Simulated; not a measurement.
A run of the program:

The input input:

```
crystal:
  lattice:
    - [3.71868808, 0.0, 0.0]
    - [0.0, 3.71868808, 0.0]
    - [0.0, 0.0, 3.71868808]
  atoms:
    - { symbol: Hg, position: [0.0, 0.0, 0.0] }
    - { symbol: S, position: [0.5, 0.5, 0.5] }
hamiltonian:
  xc: pbe0
  pseudopotentials: { kind: paw }
kpoints:
  mp_grid: { grid: [4, 4, 4] }
scf:
  occupations: { method: fermi_dirac, width: 0.05 }
output:
  forces: true
  stress: true
  eigenvalues: true
  write_density: true
  write_potential: true
  elf: true
  volumetric_format: npy
relax:
  f_tol: 0.01
  max_steps: 40
  cell: { stress_tol: 0.05 }
```

Hardware: 1 × NVIDIA H100 80GB HBM3 with 2 threads of AMD EPYC 7R13 Processor (Zen 3), with other jobs on the host.

Problem. How long does it take, and how much memory?

Solution. Wall time 31 s on 1 × NVIDIA H100 80GB HBM3 with 2 threads of AMD EPYC 7R13 Processor (Zen 3), with other jobs on the host, peak memory 1.5 GiB. Counts: scf iterations 141, plane waves 751, k points 10, bands 17, ion steps 8.
